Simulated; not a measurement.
The cell below belongs to a search over invented structures; it isn't taken from experiment.

Input and command of a plane-wave DFT calculation:

```yaml
crystal:
  lattice:
    - [3.87245188, 0.0, 0.0]
    - [-1.93622594, 3.3536417, 0.0]
    - [0.0, 0.0, 3.40666485]
  atoms:
    - { symbol: Nd, position: [0.0, 0.0, 0.0] }
    - { symbol: Al, position: [0.66666667, 0.33333333, 0.5] }
basis:
  ecutwfc: 660
kpoints:
  mp_grid: { grid: [6, 6, 6] }
hamiltonian:
  xc: pbe
  pseudopotentials:
    kind: paw
    paw: { Nd: "pseudopotentials/pbe/nc/lanthanide_3plus/Nd.nc.paw" }
scf:
  occupations: { method: gaussian, width: 0.2 }
  lower_state_search: "off"
output:
  forces: true
  stress: true
  eigenvalues: true
relax:
  adjacent_minimum: "off"
  f_tol: 0.08
  max_steps: 16
  cell: { stress_tol: 0.8 }
```

```bash
dft run input.yaml --threads 1 --pin off --max-ram 2816MiB --backend cpu --events-out ev --progress --plain --runs-dir out
```

Processor: Intel(R) Xeon(R) Processor @ 2.50GHz (Skylake/Cascade Lake), 1 thread, on a host shared with other jobs.

Task: Estimate time, memory and problem size.

Result: About 110 s, peak memory 0.37 GiB. It solves 11 bands at 28 k points (after reduction by symmetry) with about 2103 plane waves (on the last cell), in 72 SCF iterations over 13 ionic steps.

With its 4f electrons in the core of a norm-conserving potential, the lanthanide is trivalent by construction, without f bands, f moments or other valences.
